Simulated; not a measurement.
**Electron–phonon coupling and T_c of ScAg, calculated with an electronic-structure code**

Space group Pm-3m (No. 221), 2 atoms in the cell of the first input below: a = 3.439 Å, b = 3.439 Å, c = 3.439 Å, α = 90.00°, β = 90.00°, γ = 90.00°.

The cell was built from a prototype of a structure type listed for this compound, relaxed without spin–orbit coupling to zero pressure (pressure 0.0 GPa with this functional, without spin–orbit coupling). Functional: PBE.

Input:

```yaml
crystal:
  lattice:
    - [3.4391374896, 0.0, 0.0]
    - [0.0, 3.4391374896, 0.0]
    - [0.0, 0.0, 3.4391374896]
  atoms:
    - { symbol: Sc, position: [0.0, 0.0, 0.0] }
    - { symbol: Ag, position: [0.5, 0.5, 0.5] }
basis:
  ecutwfc: 420
  ecutrho_ratio: 4
kpoints:
  mp_grid: { grid: [10, 10, 10] }
hamiltonian:
  xc: pbe
scf:
  occupations: { method: methfessel_paxton, width: 0.2 }
output: {}
phonons:
  supercell: [2, 2, 2]
  qpath:
    path:
      - [[0.0, 0.0, 0.0], [0.0, 0.5, 0.0], [0.5, 0.5, 0.0], [0.0, 0.0, 0.0], [0.5, 0.5, 0.5], [0.0, 0.5, 0.0]]
      - [[0.5, 0.5, 0.5], [0.5, 0.5, 0.0]]
    npoints: 6
  electrical_resistivity: { mesh: [20, 20, 20], temperatures: [50, 100, 200, 300, 500] }
  superconductivity: { mesh: [20, 20, 20], eliashberg_equations: false }
```

```bash
dft run input.yaml --threads 8 --pin off --max-ram 15360MiB --backend cpu --events-out ev --progress --plain --runs-dir out
```

Time: 43 s on 8 threads of Intel(R) Xeon(R) Platinum 8259CL CPU @ 2.50GHz (Skylake/Cascade Lake), with other jobs on the host, peak memory 2.5 GiB.

On the finest mesh λ = 0.3191, ω_log = 10.778 meV, N(E_F) = 0.724 states per eV, spin and cell. λ by mesh: 20×20×20 0.319, 10×10×10 0.340, 5×5×5 0.213. ω_log by mesh: 10.78, 10.61, 11.62 meV.

Q: What T_c does McMillan's formula in the Allen–Dynes form give for μ* = 0.10?

A: T_c = (ω_log/1.2) exp[−1.04(1+λ)/(λ − μ*(1+0.62λ))] = (125.07 K/1.2) × exp(−1.3719/0.1993) = 0.11 K. λ still moved by 7 % between the two finest meshes, so T_c isn't settled to the digits shown. By mesh, finest first, the same formula gives 0.11, 0.18, 0.00 K.

```json
{"μ*": "0.08", "McMillan (K)": "0.22", "Allen–Dynes with strong-coupling factors (K)": "0.23"}
{"μ*": "0.10", "McMillan (K)": "0.11", "Allen–Dynes with strong-coupling factors (K)": "0.11"}
{"μ*": "0.12", "McMillan (K)": "0.04", "Allen–Dynes with strong-coupling factors (K)": "0.04"}
{"μ*": "0.13", "McMillan (K)": "0.02", "Allen–Dynes with strong-coupling factors (K)": "0.02"}
{"μ*": "0.14", "McMillan (K)": "0.01", "Allen–Dynes with strong-coupling factors (K)": "0.01"}
{"μ*": "0.16", "McMillan (K)": "0.00", "Allen–Dynes with strong-coupling factors (K)": "0.00"}
{"μ*": "0.20", "McMillan (K)": "0.00", "Allen–Dynes with strong-coupling factors (K)": "0.00"}
```

Caveats: small supercell, couplings not converged in it; with so small a supercell and a typed μ*, T_c can miss a measured one by a factor of two or more; λ is not converged in the mesh, and T_c depends on it steeply.

ScAg comes out as a weak-coupling metal, with λ = 0.3191 and a T_c of at most 0.23 K over the tabulated range of μ*. The phonon-mediated attraction only modestly exceeds the Coulomb repulsion, so their small difference in the exponent suppresses T_c far below the phonon energy scale, and each increase in μ* cuts it further.

The low ω_log of 10.778 meV is not itself the reason for the weak coupling, since soft modes enhance λ for a given electronic matrix element. The limit is more probably electronic: the Ag 4d shell is filled and lies well below the Fermi level, leaving mainly Sc d and sp states to carry the coupling, with a modest N(E_F).

The results therefore support weak conventional pairing, but not a definite transition temperature. The entries of 0.00 K are rounded values rather than evidence for a normal ground state, because the net attraction in the formula remains positive even at the largest μ* listed.
